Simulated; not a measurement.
**Ga2SbP: short molecular dynamics of a 16-atom cell**

Aim: follow the atoms of Ga2SbP (ordering on wurtzite) in time, from their lattice sites. Runs: PBE, 30 steps of 3 fs at constant energy, with velocities drawn for 200 K; PBEsol, 20 steps of 3 fs under a Langevin thermostat at 1700 K. The cell is a 2×2×1 supercell of the structure relaxed with r2SCAN.

All numbers below are computed with an electronic-structure code (DFT, plane waves, PAW, no spin polarisation).

### Step 1. Starting point

The cell holds 16 atoms (Ga8P4Sb4): a = 8.171 Å, b = 8.171 Å, c = 6.757 Å, α = 90.00°, β = 90.00°, γ = 120.00°.

As a file:

```xyz
16
Lattice="8.1710 0.0000 0.0000 -4.0855 7.0763 0.0000 0.0000 0.0000 6.7573" Properties=species:S:1:pos:R:3 pbc="T T T"
P     2.0428    1.1794   -0.0052
Sb    0.0000    2.3588    3.3610
Ga    2.0428    1.1794    4.3842
Ga    0.0000    2.3588    0.7068
P     0.0000    4.7176   -0.0052
Sb   -2.0428    5.8969    3.3610
Ga    0.0000    4.7176    4.3842
Ga   -2.0428    5.8969    0.7068
P     6.1283    1.1794   -0.0052
Sb    4.0855    2.3588    3.3610
Ga    6.1283    1.1794    4.3842
Ga    4.0855    2.3588    0.7068
P     4.0855    4.7176   -0.0052
Sb    2.0428    5.8969    3.3610
Ga    4.0855    4.7176    4.3842
Ga    2.0428    5.8969    0.7068
```

### Step 2. Run 1: PBE

Contents of input.yaml:

```yaml
crystal:
  lattice:
    - [8.1710381533, 0.0, 0.0]
    - [-4.0855190767, 7.0763266161, 0.0]
    - [0.0, 0.0, 6.7573349523]
  atoms:
    - { symbol: P, position: [0.3333333333, 0.1666666667, -0.0007748173] }
    - { symbol: Sb, position: [0.1666666667, 0.3333333333, 0.4973796802] }
    - { symbol: Ga, position: [0.3333333333, 0.1666666667, 0.6488041178] }
    - { symbol: Ga, position: [0.1666666667, 0.3333333333, 0.1045910194] }
    - { symbol: P, position: [0.3333333333, 0.6666666667, -0.0007748173] }
    - { symbol: Sb, position: [0.1666666667, 0.8333333333, 0.4973796802] }
    - { symbol: Ga, position: [0.3333333333, 0.6666666667, 0.6488041178] }
    - { symbol: Ga, position: [0.1666666667, 0.8333333333, 0.1045910194] }
    - { symbol: P, position: [0.8333333333, 0.1666666667, -0.0007748173] }
    - { symbol: Sb, position: [0.6666666667, 0.3333333333, 0.4973796802] }
    - { symbol: Ga, position: [0.8333333333, 0.1666666667, 0.6488041178] }
    - { symbol: Ga, position: [0.6666666667, 0.3333333333, 0.1045910194] }
    - { symbol: P, position: [0.8333333333, 0.6666666667, -0.0007748173] }
    - { symbol: Sb, position: [0.6666666667, 0.8333333333, 0.4973796802] }
    - { symbol: Ga, position: [0.8333333333, 0.6666666667, 0.6488041178] }
    - { symbol: Ga, position: [0.6666666667, 0.8333333333, 0.1045910194] }
kpoints:
  mp_grid: { grid: [3, 3, 2] }
hamiltonian:
  xc: pbe
scf:
  occupations: { method: fermi_dirac, width: 0.02 }
md:
  ensemble: nve
  temperature: 200
  timestep: 3.0
  n_steps: 30
  initial_velocities: maxwell_boltzmann
  seed: 7667
```

Run with:

```sh
$ dft run input.yaml --threads 4 --pin off --max-ram 3686MiB --backend cpu --events-out ev --progress --plain --runs-dir out
```

Standard output, shortened:

```text
Warning: md: disabling space-group detection — thermal motion breaks the input geometry's symmetry, so no spatial operation reduces the k-mesh or symmetrises the density; time reversal is kept, so that k and −k are solved as one point where they differ and the mesh holds both, and exact [...]
Warning: RAYON_NUM_THREADS=4 ignored (pool sized by the plan → 4); use --threads N
[...]
Pseudopotentials: kind: paw
Pseudopotential: P, paw, valence charge 5, recommended cutoff 420 eV (normal), P.paw
Pseudopotential: Sb, paw, valence charge 15, recommended cutoff 420 eV (normal), Sb.paw
Pseudopotential: Ga, paw, valence charge 13, recommended cutoff 420 eV (normal), Ga.paw
Functional definition: PBE
[...]
Crystal: 16 atoms, lattice volume = 390.715 Å³
Basis set: ecut = 420 eV, 7697 PW (Γ), exchange–correlation on 120×120×96 points (8 copies of the dense FFT grid, shifted against one another)
Bands: 111, of which v1, the nominal top of the filled ones, is band 92 counted from 1 (91 counted from 0)
Symmetry: 1 space group operations
k-points: 10 of 18 (time reversal used)
[...]
SCF iter   1: F=—  HF=-59228.002666 eV  |F-HF|=—  |Δ(HF+E_count)|=         —  Δρ=1.83e-3  dr2=3.95e-2  ethr=1.77e-3  ⟨swp⟩=7.2  Hψ=4492  notcnv=0  defer=5
[...]
md step     0: t =     0.00 fs  T =   200.0 K  F+E_penalty+E_count = -59227.98009956 eV  E_kin = 0.387780 eV  conserved = -59227.59231957 eV  (8 SCF iters)
[...]
md step     7: t =    21.00 fs  T =    99.7 K  F+E_penalty+E_count = -59227.78448179 eV  E_kin = 0.193261 eV  conserved = -59227.59122060 eV  (3 SCF iters)
[...]
md step    14: t =    42.00 fs  T =    85.8 K  F+E_penalty+E_count = -59227.75797194 eV  E_kin = 0.166431 eV  conserved = -59227.59154143 eV  (3 SCF iters)
[...]
md step    21: t =    63.00 fs  T =   110.5 K  F+E_penalty+E_count = -59227.80591342 eV  E_kin = 0.214160 eV  conserved = -59227.59175304 eV  (3 SCF iters)
[...]
md step    28: t =    84.00 fs  T =    95.9 K  F+E_penalty+E_count = -59227.77740994 eV  E_kin = 0.185990 eV  conserved = -59227.59142036 eV  (2 SCF iters)
md step    29: t =    87.00 fs  T =    99.9 K  F+E_penalty+E_count = -59227.78528183 eV  E_kin = 0.193784 eV  conserved = -59227.59149772 eV  (3 SCF iters)
[...]
md step    30: t =    90.00 fs  T =   104.8 K  F+E_penalty+E_count = -59227.79472110 eV  E_kin = 0.203129 eV  conserved = -59227.59159255 eV  (7 SCF iters)
SCF converged after 7 iterations
Free energy (F): -59227.794721 eV
[...]
E sigma→0 (E₀):  -59227.794432 eV
Entropy (-TS):   -0.000578 eV (-0.036 meV/atom)
Fermi energy:    7.955664 eV
[...]
--- Forces (eV/Å), atoms counted from 1 ---
  atom   1  P      0.45874936    -0.38778330     0.05675100
  atom   2  Sb     0.01369150     0.09968780    -0.19793365
  atom   3  Ga    -0.03542791    -0.14460800    -0.39087872
  atom   4  Ga    -0.39513059    -0.13718661     0.18755294
  atom   5  P     -0.49577134     0.22131130    -0.28366425
  atom   6  Sb     0.11431983     0.46186537     0.41149876
  atom   7  Ga     0.33934641    -0.16489480     0.01997475
  atom   8  Ga    -0.11419223    -0.01538733    -0.00530624
[...]
--- MD trajectory: 30 steps, t = 0.0 → 90.0 fs ---
  final state: T = 104.8 K   F+E_penalty+E_count = -59227.79472110 eV   E_kin = 0.203129 eV
  conserved energy: peak-to-peak 1.305e-3 eV (8.158e-5 eV/atom) over 90.0 fs
```

Run time: 7 min. Hardware: 4 threads of Arm Neoverse N1, shared host; peak memory 1.6 GiB.

### Step 3. Frames and traces

The trajectory, every 2 steps (energies from step 0); msd is the mean square displacement from the start, the centre of mass held:

```tsv
time (fs)	T (K)	potential energy change (meV/atom)	total energy change (meV/atom)	msd Sb (Å²)	msd Ga (Å²)	msd P (Å²)
0.0	200	0.0	0.00	0.000	0.000	0.000
6.0	188	1.5	0.01	0.000	0.000	0.001
12.0	157	5.3	0.03	0.001	0.001	0.002
18.0	118	10.0	0.06	0.001	0.002	0.004
24.0	85	14.0	0.08	0.002	0.003	0.005
30.0	69	16.0	0.08	0.003	0.004	0.005
36.0	71	15.7	0.07	0.004	0.004	0.005
42.0	86	13.9	0.05	0.005	0.005	0.003
48.0	103	11.8	0.03	0.006	0.006	0.002
54.0	114	10.5	0.02	0.007	0.006	0.002
60.0	114	10.5	0.03	0.007	0.007	0.003
66.0	106	11.4	0.04	0.008	0.007	0.005
72.0	97	12.6	0.05	0.009	0.007	0.007
78.0	93	13.1	0.06	0.009	0.008	0.008
84.0	96	12.7	0.06	0.010	0.008	0.009
90.0	105	11.6	0.05	0.010	0.009	0.008
```

time (fs), T (K) and a bar:
```
      0.0        200 ##############################
      3.0        197 #############################
      9.0        174 ########################
     12.0        157 ####################
     15.0        137 ################
     21.0        100 #######
     24.0         85 ####
     27.0         74 #
     30.0         69 
     36.0         71 #
     39.0         77 ##
     42.0         86 ####
     48.0        103 ########
     51.0        110 #########
     54.0        114 ##########
     60.0        114 ##########
     63.0        110 ##########
     66.0        106 #########
     69.0        101 #######
     75.0         94 ######
     78.0         93 #####
     81.0         93 ######
     87.0        100 #######
     90.0        105 ########
```

Pair distribution over the second half of the run:

```tsv
r (Å)	g P–Ga	g Sb–Ga
0.68	0.00	0.00
0.84	0.00	0.00
1.00	0.00	0.00
1.16	0.00	0.00
1.32	0.00	0.00
1.48	0.00	0.00
1.64	0.00	0.00
1.80	0.00	0.00
1.96	0.00	0.00
2.12	0.00	0.00
2.28	1.98	0.00
2.44	12.80	0.72
2.60	1.58	12.01
2.76	0.00	1.53
2.92	0.00	0.00
3.08	0.00	0.00
3.24	0.00	0.00
```

First peaks of g(r) (not always the tallest), and, where a minimum follows, the mean number of second-named atoms round a first-named one up to the next minimum:

```tsv
pair	peak (Å)	height	minimum (Å)	neighbours
P–Ga	2.44	12.8	2.68	4.0
Sb–Ga	2.60	12.0	2.92	4.0
```

### Step 4. Frames from the trajectory

Extended XYZ, with forces in eV/Å:

```xyz
16
Lattice="8.171 0.000 0.000 -4.086 7.076 0.000 0.000 0.000 6.757" Properties=species:S:1:pos:R:3:forces:R:3 pbc="T T T" time_fs=15.0 T=137 dE=0.1224
P     2.073    1.142    0.016   -0.310    0.367   -0.137
Sb    0.003    2.362    3.372   -0.212   -0.092   -0.090
Ga    2.038    1.139    4.381    0.018    0.415    0.326
Ga   -0.031    2.359    0.706    0.379    0.138   -0.063
P    -0.035    4.752   -0.022    0.409   -0.237    0.424
Sb   -2.041    5.921    3.325    0.097   -0.435    0.059
Ga   -0.011    4.720    4.400   -0.101   -0.021   -0.194
Ga   -2.057    5.885    0.710    0.331    0.197   -0.079
P     6.164    1.184   -0.028   -0.369   -0.067    0.435
Sb    4.075    2.378    3.378   -0.001   -0.421   -0.412
Ga    6.099    1.152    4.393    0.237    0.151   -0.246
Ga    4.080    2.392    0.678    0.233   -0.212    0.177
P     4.141    4.748    0.019   -0.539   -0.215   -0.378
Sb    2.052    5.872    3.374   -0.121    0.111   -0.130
Ga    4.103    4.702    4.362    0.130    0.304    0.491
Ga    2.076    5.904    0.726   -0.182    0.017   -0.183
16
Lattice="8.171 0.000 0.000 -4.086 7.076 0.000 0.000 0.000 6.757" Properties=species:S:1:pos:R:3:forces:R:3 pbc="T T T" time_fs=30.0 T=69 dE=0.2562
P     2.083    1.129    0.029   -0.403    0.504   -0.238
Sb    0.003    2.363    3.380   -0.321   -0.194   -0.072
Ga    2.033    1.110    4.388    0.017    0.728    0.408
Ga   -0.051    2.363    0.703    0.571    0.200    0.015
P    -0.043    4.770   -0.011    0.547   -0.332    0.369
Sb   -2.037    5.938    3.290    0.129   -0.694    0.311
Ga   -0.025    4.723    4.410   -0.112   -0.021   -0.231
Ga   -2.062    5.879    0.710    0.482    0.307   -0.192
P     6.175    1.184   -0.023   -0.520   -0.077    0.369
Sb    4.064    2.391    3.387   -0.013   -0.696   -0.569
Ga    6.076    1.129    4.394    0.372    0.279   -0.292
Ga    4.081    2.418    0.655    0.271   -0.376    0.357
P     4.162    4.765    0.019   -0.707   -0.288   -0.511
Sb    2.059    5.848    3.384   -0.181    0.139   -0.127
Ga    4.125    4.696    4.354    0.178    0.503    0.595
Ga    2.104    5.912    0.739   -0.312    0.017   -0.191
16
Lattice="8.171 0.000 0.000 -4.086 7.076 0.000 0.000 0.000 6.757" Properties=species:S:1:pos:R:3:forces:R:3 pbc="T T T" time_fs=45.0 T=95 dE=0.2045
P     2.066    1.150    0.026   -0.266    0.339   -0.089
Sb   -0.003    2.361    3.388   -0.315   -0.247   -0.074
Ga    2.029    1.104    4.407   -0.016    0.739    0.218
Ga   -0.053    2.373    0.701    0.476    0.105    0.088
P    -0.015    4.766    0.024    0.342   -0.219    0.015
Sb   -2.031    5.943    3.260    0.099   -0.586    0.601
Ga   -0.042    4.724    4.413   -0.021   -0.049   -0.036
Ga   -2.052    5.882    0.704    0.305    0.247   -0.454
P     6.152    1.179    0.007   -0.338    0.038    0.018
Sb    4.054    2.391    3.387    0.002   -0.616   -0.558
Ga    6.065    1.115    4.387    0.379    0.318   -0.097
Ga    4.090    2.433    0.642    0.100   -0.451    0.443
P     4.136    4.763   -0.014   -0.271   -0.113   -0.140
Sb    2.063    5.827    3.392   -0.152    0.126   -0.133
Ga    4.152    4.705    4.363    0.080    0.387    0.304
Ga    2.122    5.921    0.747   -0.403   -0.018   -0.107
16
Lattice="8.171 0.000 0.000 -4.086 7.076 0.000 0.000 0.000 6.757" Properties=species:S:1:pos:R:3:forces:R:3 pbc="T T T" time_fs=60.0 T=114 dE=0.1678
P     2.031    1.193    0.018    0.037    0.001    0.182
Sb   -0.014    2.355    3.394   -0.226   -0.215   -0.106
Ga    2.024    1.120    4.432   -0.054    0.496   -0.139
Ga   -0.042    2.386    0.701    0.153   -0.074    0.142
P     0.036    4.748    0.061   -0.077    0.036   -0.330
Sb   -2.023    5.938    3.242    0.049   -0.221    0.763
Ga   -0.059    4.724    4.416    0.146   -0.103    0.170
Ga   -2.034    5.893    0.684    0.070    0.134   -0.610
P     6.107    1.177    0.038    0.091    0.148   -0.322
Sb    4.043    2.381    3.377    0.064   -0.292   -0.399
Ga    6.065    1.110    4.377    0.252    0.255    0.118
Ga    4.102    2.434    0.643   -0.193   -0.367    0.424
P     4.092    4.753   -0.056    0.289    0.068    0.474
Sb    2.064    5.809    3.398   -0.084    0.118   -0.134
Ga    4.181    4.726    4.381   -0.103    0.055   -0.215
Ga    2.128    5.929    0.751   -0.412   -0.040   -0.018
16
Lattice="8.171 0.000 0.000 -4.086 7.076 0.000 0.000 0.000 6.757" Properties=species:S:1:pos:R:3:forces:R:3 pbc="T T T" time_fs=75.0 T=94 dE=0.2068
P     1.999    1.237    0.022    0.355   -0.299    0.271
Sb   -0.029    2.345    3.399   -0.098   -0.085   -0.156
Ga    2.018    1.152    4.453   -0.067    0.165   -0.396
Ga   -0.026    2.397    0.706   -0.207   -0.170    0.196
P     0.082    4.732    0.075   -0.429    0.234   -0.456
Sb   -2.015    5.929    3.236    0.050    0.178    0.671
Ga   -0.072    4.721    4.423    0.298   -0.155    0.210
Ga   -2.012    5.908    0.646   -0.062    0.048   -0.435
P     6.067    1.184    0.047    0.484    0.113   -0.460
Sb    4.033    2.366    3.360    0.169    0.032   -0.137
Ga    6.073    1.113    4.370    0.025    0.099    0.205
Ga    4.108    2.424    0.657   -0.425   -0.165    0.324
P     4.066    4.746   -0.066    0.556    0.120    0.712
Sb    2.064    5.792    3.401   -0.044    0.163   -0.098
Ga    4.207    4.748    4.394   -0.294   -0.279   -0.474
Ga    2.121    5.935    0.755   -0.312    0.002    0.023
16
Lattice="8.171 0.000 0.000 -4.086 7.076 0.000 0.000 0.000 6.757" Properties=species:S:1:pos:R:3:forces:R:3 pbc="T T T" time_fs=90.0 T=105 dE=0.1854
P     1.991    1.261    0.042    0.459   -0.388    0.057
Sb   -0.046    2.334    3.400    0.014    0.100   -0.198
Ga    2.009    1.188    4.462   -0.035   -0.145   -0.391
Ga   -0.015    2.403    0.716   -0.395   -0.137    0.188
P     0.100    4.732    0.059   -0.496    0.221   -0.284
Sb   -2.005    5.923    3.242    0.114    0.462    0.411
Ga   -0.076    4.713    4.436    0.339   -0.165    0.020
Ga   -1.993    5.924    0.595   -0.114   -0.015   -0.005
P     6.060    1.199    0.027    0.556    0.020   -0.278
Sb    4.027    2.351    3.341    0.286    0.233    0.180
Ga    6.081    1.119    4.370   -0.213   -0.102    0.126
Ga    4.101    2.409    0.681   -0.361   -0.005    0.133
P     4.078    4.748   -0.031    0.464    0.101    0.313
Sb    2.063    5.779    3.403   -0.054    0.256   -0.036
Ga    4.224    4.761    4.393   -0.432   -0.504   -0.228
Ga    2.105    5.942    0.759   -0.132    0.068   -0.009
```

### Step 5. Run 2: PBEsol

Edit input.yaml of step 2 so:

```diff
@@ -25,11 +25,11 @@
 hamiltonian:
-  xc: pbe
+  xc: pbesol
 scf:
-  occupations: { method: fermi_dirac, width: 0.02 }
+  occupations: { method: fermi_dirac, width: 0.146 }
 md:
-  ensemble: nve
-  temperature: 200
+  ensemble: nvt_langevin
+  temperature: 1700
   timestep: 3.0
-  n_steps: 30
+  n_steps: 20
   initial_velocities: maxwell_boltzmann
-  seed: 7667
+  seed: 3944
```

Run with:

```sh
$ dft run input.yaml --threads 4 --pin off --max-ram 3686MiB --backend cpu --events-out ev --progress --plain --runs-dir out
```

Standard output, shortened:

```text
Warning: md: disabling space-group detection — thermal motion breaks the input geometry's symmetry, so no spatial operation reduces the k-mesh or symmetrises the density; time reversal is kept, so that k and −k are solved as one point where they differ and the mesh holds both, and exact [...]
Warning: RAYON_NUM_THREADS=4 ignored (pool sized by the plan → 4); use --threads N
band count auto-derived: 114 (N_el = 184.0; filled up to band 92; 111 by the electrons, moments and atoms)
[...]
[... 4 set-up lines as earlier in the session ...]
Functional definition: PBEsol
[...]
Crystal: 16 atoms, lattice volume = 390.715 Å³
Basis set: ecut = 420 eV, 7697 PW (Γ), exchange–correlation on 120×120×96 points (8 copies of the dense FFT grid, shifted against one another)
[...]
md step    15: t =    45.00 fs  T =  1152.7 K  F+E_penalty+E_count = -58539.28889872 eV  E_kin = 2.384049 eV  (6 SCF iters)
[...]
md step    19: t =    57.00 fs  T =  1155.4 K  F+E_penalty+E_count = -58539.23237447 eV  E_kin = 2.389517 eV  (6 SCF iters)
[...]
md step    20: t =    60.00 fs  T =  1270.7 K  F+E_penalty+E_count = -58539.18875314 eV  E_kin = 2.627925 eV  (7 SCF iters)
SCF converged after 7 iterations
Free energy (F): -58539.188753 eV
[...]
E sigma→0 (E₀):  -58539.109628 eV
Entropy (-TS):   -0.158251 eV (-9.891 meV/atom)
Fermi energy:    7.752740 eV
[...]
--- Forces (eV/Å), atoms counted from 1 ---
  atom   1  P      1.21278826    -0.61140894    -1.08267197
  atom   2  Sb     0.00562839     0.85965750     0.35959681
  atom   3  Ga    -0.32934355     0.63023866     0.85950682
  atom   4  Ga    -0.59877733    -0.25362824     0.37150503
  atom   5  P      0.09842249    -0.13736454    -0.93910398
  atom   6  Sb     0.27044852    -0.75276186     1.19464824
  atom   7  Ga    -0.38664193    -0.67531396    -0.12815626
  atom   8  Ga     0.66829876     1.10115320     0.05926232
[...]
--- MD trajectory: 20 steps, t = 0.0 → 60.0 fs ---
  final state: T = 1270.7 K   F+E_penalty+E_count = -58539.18875314 eV   E_kin = 2.627925 eV
```

Run time: 7.3 min. Hardware: 4 threads of Arm Neoverse N1, shared host; peak memory 1.7 GiB.

### Step 6. Frames and traces

The trajectory, step by step (energies from step 0); msd is the mean square displacement from the start, the centre of mass held:

```tsv
time (fs)	T (K)	potential energy change (meV/atom)	msd Ga (Å²)	msd P (Å²)	msd Sb (Å²)
0.0	1594	0.0	0.000	0.000	0.000
3.0	1714	3.2	0.000	0.001	0.000
6.0	1587	13.5	0.002	0.005	0.001
9.0	1391	29.7	0.004	0.010	0.003
12.0	1253	50.4	0.007	0.017	0.005
15.0	904	71.3	0.011	0.024	0.007
18.0	995	87.8	0.015	0.028	0.009
21.0	900	98.5	0.020	0.029	0.011
24.0	1130	102.9	0.024	0.029	0.014
27.0	963	105.0	0.029	0.029	0.018
30.0	944	106.0	0.032	0.030	0.021
33.0	1110	104.9	0.036	0.032	0.024
36.0	1071	103.4	0.040	0.035	0.028
39.0	1085	102.3	0.044	0.038	0.031
42.0	1085	101.6	0.047	0.041	0.035
45.0	1153	101.8	0.051	0.045	0.039
48.0	1180	102.0	0.053	0.049	0.045
51.0	1130	102.5	0.056	0.055	0.050
54.0	1159	103.8	0.059	0.063	0.055
57.0	1155	105.4	0.061	0.070	0.060
60.0	1271	108.1	0.063	0.076	0.065
```

time (fs), T (K) and a bar:
```
      0.0       1594 ##########################
      3.0       1714 ##############################
      6.0       1587 #########################
      9.0       1391 ##################
     12.0       1253 #############
     15.0        904 
     18.0        995 ###
     21.0        900 
     24.0       1130 ########
     27.0        963 ##
     30.0        944 ##
     33.0       1110 ########
     36.0       1071 ######
     39.0       1085 #######
     42.0       1085 #######
     45.0       1153 #########
     48.0       1180 ##########
     51.0       1130 ########
     54.0       1159 ##########
     57.0       1155 #########
     60.0       1271 ##############
```

Pair distribution over the second half of the run:

```tsv
r (Å)	g P–Ga	g Sb–Ga
0.68	0.00	0.00
0.84	0.00	0.00
1.00	0.00	0.00
1.16	0.00	0.00
1.32	0.00	0.00
1.48	0.00	0.00
1.64	0.00	0.00
1.80	0.00	0.00
1.96	0.00	0.00
2.12	0.46	0.00
2.28	5.96	0.36
2.44	6.16	2.73
2.60	3.37	6.38
2.76	0.61	4.26
2.92	0.00	0.41
3.08	0.00	0.00
3.24	0.00	0.00
```

First peaks of g(r) (not always the tallest), and, where a minimum follows, the mean number of second-named atoms round a first-named one up to the next minimum:

```tsv
pair	peak (Å)	height	minimum (Å)	neighbours
P–Ga	2.36	8.1	2.84	4.0
Sb–Ga	2.60	6.4	3.00	4.0
```

(Part 1 of 2 ends here.)
